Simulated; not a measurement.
**Notes on Sc₅Si₆Pd₃**

```yaml
crystal:
  lattice:
    - [-1.99116, 4.51309, 6.39855]
    - [3.82178, 0.01057, -0.05611]
    - [2.01631, 4.52895, -6.40235]
  atoms:
    - { symbol: Sc, position: [0.99420, 0.98995, 0.00404] }
    - { symbol: Sc, position: [0.27392, 0.27818, 0.73469] }
    - { symbol: Sc, position: [0.73551, 0.71380, 0.26713] }
    - { symbol: Sc, position: [0.67098, 0.50861, 0.67808] }
    - { symbol: Sc, position: [0.33574, 0.49703, 0.32728] }
    - { symbol: Pd, position: [0.44080, 0.17160, 0.10149] }
    - { symbol: Pd, position: [0.90356, 0.16274, 0.57069] }
    - { symbol: Pd, position: [0.56844, 0.82807, 0.90224] }
    - { symbol: Si, position: [0.72071, 0.34019, 0.02213] }
    - { symbol: Si, position: [0.97798, 0.36180, 0.26659] }
    - { symbol: Si, position: [0.26801, 0.62705, 0.97849] }
    - { symbol: Si, position: [0.02428, 0.63011, 0.72804] }
    - { symbol: Si, position: [0.41975, 0.92024, 0.59219] }
    - { symbol: Si, position: [0.59197, 0.10134, 0.41185] }
```

Level: PBE, no spin polarisation; 420 eV; 3×5×3 Γ-centred mesh; fermi-dirac occupations (width 0.1 eV); the program, fixed geometry.

- Stress: The pressure is 20.1 GPa (compression positive), so with the atoms held at these fractions the cell would first expand; the forces are large, so a full relaxation may end otherwise. The principal stresses 15.2, 20.7, 24.3 GPa differ, so its shape would change too.
- Formation energy: -0.68 eV an atom against the elements' usual phases (free molecules for gases, crystals otherwise, with no correction for O₂ or N₂), so it is bound against them; other compounds may still compete. Relaxing would lower it.
- Electronic structure: It is a metal, with about 4.3 states/eV a cell as the mean within 0.25 eV of the Fermi level, mostly Sc d (55 %) and Si p (28 %).
- Forces: The largest is on Sc3: 1.86 eV/Å, components (1.18, 1.36, -0.48). It makes 105° with the line to a nearest neighbour, Si14 at 2.53 Å.

Origin: a cell with a point defect, so it need not be a known compound. Caveats: the k mesh is coarse if the cell is a metal; atoms or cell far from equilibrium.

Run time: the run behind this (14 atoms in its input) took 64 s (wall time) on 2 threads (processor not recorded). The program was a development build.
